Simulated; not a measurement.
Polymorphs of Ga5SiTe2

Method: DFT PBE, scalar-relativistic, plane waves, PAW. Settings: cutoff 420 eV, Γ-centred meshes spaced at most about 0.3 Å⁻¹, and about 0.25 Å⁻¹ or finer for metals (2π included), Gaussian smearing. No spin polarisation.

Energies over the elements count from the elements' standard structures at the same level, with no fitted energy shifts.

These are static total energies at zero pressure. Only the structures computed here compete, so a lower one can exist. For metals, differences of a few meV/atom aren't resolved. Spin–orbit coupling, which can matter for Te, is left out. In P-42m an odd number of electrons in the primitive cell allows no gap without spin; a larger cell or a magnetic state could open one. The reference form of Te is held partly by dispersion forces, which this level lacks.

Invented guesses were relaxed alike, and ends that match in structure were merged. ΔE counts from the first row. Coordination counts Si or Te atoms around Ga (for each partner element, those within 1.25 times its shortest distance or 1.15 times the sum of covalent radii, where it is the nearest in units of that sum or under 1.3; a plus sign parts groups by distance over the sum of covalent radii; the shortest distance is added where it exceeds 1.18 times the sum of covalent radii; a slash parts the counts of unlike sites). The ends were matched against large subsets of the Crystallography Open Database and the Materials Project, so a missing match doesn't prove that a structure is unreported.

```
#                         reached from  type and space group  atoms  Å³/atom       coordination  ΔE (meV/atom)  gap on mesh (eV)  in databases
1  a cell proposed by chemical analogy       P-42m (No. 111)      8     27.5  Ga 3/8 from 4.3 Å              0              0.00      no match
2  a cell proposed by chemical analogy      I4/mcm (No. 140)     16     23.4             Ga 4/6            152              0.00      no match
3  a cell proposed by chemical analogy      I4/mcm (No. 140)     16     22.0           Ga 3+1/6            157              0.00      no match
```

The lowest: Space group P-42m (No. 111), tetragonal, a = 6.006 Å, c = 6.097 Å. Ga on a site of symmetry m has 1 Si at 2.46 Å, 1 Ga at 2.49 Å and 2 Te at 2.77 Å; Ga on a site of symmetry -42m has 4 Ga at 2.49 Å; around Si lie 4 Ga at 2.46 Å; Te has 4 Ga at 2.77 Å. Its energy over the elements is −0.07 eV/atom. It lies below the elements, which doesn't yet make it stable against other compounds or structures. An observed structure of this formula, if there is one, may be missing.

```cif
data_structure
_symmetry_space_group_name_H-M 'P-42m'
_symmetry_Int_Tables_number 111
_cell_length_a 6.0063
_cell_length_b 6.0063
_cell_length_c 6.0970
_cell_angle_alpha 90.000
_cell_angle_beta 90.000
_cell_angle_gamma 90.000
_cell_volume 219.95
loop_
_atom_site_label
_atom_site_type_symbol
_atom_site_symmetry_multiplicity
_atom_site_Wyckoff_symbol
_atom_site_fract_x
_atom_site_fract_y
_atom_site_fract_z
_atom_site_occupancy
Ga1 Ga 4 n 0.75215 0.24785 0.79119 1
Ga2 Ga 1 d 0.50000 0.50000 0.00000 1
Si1 Si 1 a 0.00000 0.00000 0.00000 1
Te1 Te 2 f 0.50000 0.00000 0.50000 1
```

The second: Space group I4/mcm (No. 140), tetragonal, a = 11.487 Å, c = 5.668 Å. Ga on a site of symmetry m is surrounded by 2 Si at 2.79 Å, 2 Te at 3.04–3.15 Å, 6 Ga at 3.27–3.49 Å and 2 Te at 3.42 Å; Ga on a site of symmetry -42m has 2 Ga at 2.83 Å and 4 Te at 3.04 Å; around Si lie 8 Ga at 2.79 Å and 2 Si at 2.83 Å; around Te lie 6 Ga at 3.04–3.15 Å and 4 Ga at 3.42 Å. Counting Si or Te atoms around Ga, the first has Ga 3/8 from 4.3 Å and the second has Ga 4/6. Cells relaxed within their symmetry can be saddle points.

Space group I4/mcm (No. 140). a = 11.487 Å, b = 11.487 Å, c = 5.668 Å, α = 90.00°, β = 90.00°, γ = 90.00°
| atom | site | symmetry | x | y | z |
| --- | --- | --- | --- | --- | --- |
| Ga | 16k | m.. | 0.6970 | 0.5714 | 0.0000 |
| Ga | 4b | -42m | 0.0000 | 0.5000 | 0.2500 |
| Si | 4a | 422 | 0.0000 | 0.0000 | 0.7500 |
| Te | 8h | m.2m | 0.8341 | 0.3341 | 0.0000 |

Some structure types and database cells were kept out of the candidates from the start, so a known form may be missing.
